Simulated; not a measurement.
input.yaml

```yaml
crystal:
  lattice:
    - [3.5365717938, 0.0, 0.0]
    - [-1.7682858969, 3.0627610158, 0.0]
    - [0.0, 0.0, 11.4637905623]
  atoms:
    - { symbol: Pb, position: [0.0, 0.0, 1.0] }
    - { symbol: Pb, position: [0.0, 0.0, 0.5] }
    - { symbol: Pb, position: [0.3333333333, 0.6666666667, 0.25] }
    - { symbol: Pb, position: [0.6666666667, 0.3333333333, 0.75] }
hamiltonian:
  xc: r2scan
  pseudopotentials:
    kind: paw
    paw:
      Pb: "pseudopotentials/Pb.paw"
basis:
  ecutwfc: 500
  fft_grid_basis: typed
kpoints:
  mp_grid: { grid: [14, 14, 4], shift: [0, 0, 0] }
magnetization:
  spin_polarized: false
scf:
  occupations: { method: fermi_dirac, width: 0.1 }
```

Terminal output

```
Engine: dft, x86_64-unknown-linux-gnu
Pseudopotentials: kind: paw
Pseudopotential: Pb, paw, valence charge 14, recommended cutoff 500 eV (meta_gga) 
Functional definition: r2SCAN
  parameter k0 = 0.174
  parameter k1 = 0.065
  parameter a1 = 4.9479
  exchange = r2scan_x(k0 = k0, k1 = k1, a1 = a1)
  correlation = r2scan_c
Crystal: 4 atoms, lattice volume = 124.172 Å³
Basis set: ecut = 500 eV, 3149 PW (Γ), exchange–correlation on 108×108×360 points (64 copies of the dense FFT grid, shifted against one another)
Bands: 32, of which v1, the nominal top of the filled ones, is band 28 counted from 1 (27 counted from 0)
Symmetry: 24 space group operations
Space group: P63/mmc (ITA 194), of the structure as read, at distance tolerance 5.0e-5 Å
k-points: 72 of 784
Non-local potential: Pb, projectors of the file, l = 0: 2, l = 1: 2, l = 2: 2, l = 3: 2
PAW form: soft (Blöchl's): semilocal exchange-correlation on the pseudo side does not see the compensation charge
PAW frozen core: Pb, regenerated for the run's functional (the file was generated under x = pbe(κ = 0.804, μ = 0.2195149727645171), c = pbe(β = 0.06672455060314922))
PAW one-centre angular grid: Pb, 590 points (default); XC on 160 Gauss nodes
Initial density: superposition of atomic densities (neutral atoms: chi_scale 0, normalization atom), corrected by the library's trained network
Initial wavefunctions: pseudopotential atomic-orbital guess
Functional: x = r2scan, c = r2scan; τ floored in thin density (d = 2e-4 eV/Å³)
SCF iter   1: F=—  HF=-47683.440859 eV  |F-HF|=—  |Δ(HF+E_count)|=         —  Δρ=6.62e-3  dr2=3.80e-2  dr2_τ=2.33e-3  ethr=1.77e-3  ⟨swp⟩=8.7  Hψ=23280  notcnv=0  defer=1
automatic band count: the SCF goes on with 36 bands, as 32 were too few: the levels above may hold too much charge
SCF iter   2: F=—  HF=-47683.441235 eV  |F-HF|=—  |Δ(HF+E_count)|=   3.76e-4  Δρ=3.01e-3  dr2=8.66e-3  dr2_τ=2.10e-4  ethr=6.79e-5  ⟨swp⟩=3.0  Hψ=5469  notcnv=0  defer=36
SCF iter   3: F=—  HF=-47683.439674 eV  |F-HF|=—  |Δ(HF+E_count)|=   1.56e-3  Δρ=4.44e-4  dr2=4.87e-4  dr2_τ=4.09e-6  ethr=1.55e-5  ⟨swp⟩=2.0  Hψ=4499  notcnv=0  defer=36
SCF iter   4: F=—  HF=-47683.440035 eV  |F-HF|=—  |Δ(HF+E_count)|=   3.61e-4  Δρ=2.26e-4  dr2=7.22e-5  dr2_τ=4.33e-7  ethr=8.69e-7  ⟨swp⟩=2.0  Hψ=4524  notcnv=0  defer=36
SCF iter   5: F=—  HF=-47683.440105 eV  |F-HF|=—  |Δ(HF+E_count)|=   7.07e-5  Δρ=7.74e-5  dr2=5.73e-6  dr2_τ=2.60e-7  ethr=1.29e-7  ⟨swp⟩=3.0  Hψ=4960  notcnv=0  defer=36
SCF iter   6: F=—  HF=-47683.440110 eV  |F-HF|=—  |Δ(HF+E_count)|=   4.51e-6  Δρ=1.30e-5  dr2=3.11e-7  dr2_τ=2.22e-9  ethr=1.02e-8  ⟨swp⟩=2.9  Hψ=4867  notcnv=0  defer=36
SCF iter   7: F=-47683.440110 eV  HF=-47683.440110 eV  |F-HF|=2.97e-8  |Δ(HF+E_count)|=   5.61e-7  Δρ=5.52e-6  dr2=4.55e-8  dr2_τ=8.77e-10  ethr=1.79e-10  ⟨swp⟩=3.1  Hψ=5435  notcnv=0
SCF 1 converged in 7 iterations: F = -47683.440110 eV  dr2 = 4.55e-8
SCF converged after 7 iterations
Free energy (F): -47683.440110 eV
Harris-Foulkes:  -47683.440110 eV  (|F-HF|=2.97e-8)
Internal energy: -47683.387125 eV  (E = F + TS)
E sigma→0 (E₀):  -47683.413618 eV
Entropy (-TS):   -0.052985 eV (-13.246 meV/atom)
Fermi energy:    10.593072 eV
--- Per-component energies (eV) ---
  E_band       = -199.915459
  E_kinetic    = 1153.121109
  E_local      = -4131.507191  (includes V_loc(G=0)·N_el)
  E_nonlocal   = 1401.321946
  E_hartree    = 1644.093830
  E_xc         = -831.690616
  E_vxc        = -579.558909  (∫ρ·V_xc dr)
  E_paw        = -41735.262961  (= ΣΔE_a)
  E_vpaw       = -1374.473618  (= ΣTr[D̂ρ^β])
  E_aug_tail   = 0.000078  (compensation charges beyond the density's cutoff)
  E_vtau       = 42.983419  (kinetic-family band-sum trace: ∫τ·v_τ [+ j·A + Jᵃ·Aᵃ] dr)
  E_ewald      = -5187.325330
  E_core_change = 3.862010  (= ΣΔE_core)
  E_smearing   = -0.052985  (= −TS)
  E_closure    = 0.000000  (closes the sum)
  Σ components = -47683.440110   (vs F -47683.440110, Δ=0.00e0)
```

Launched by

```sh
dft run input.yaml --threads 1 --pin off --max-ram 3584MiB --backend cpu --events-out ev --progress --plain --runs-dir out
```

On 1 thread of Intel(R) Xeon(R) Platinum 8259CL CPU @ 2.50GHz (Skylake/Cascade Lake) (shared host) this took about 54 s of wall time and 54 s of CPU time.
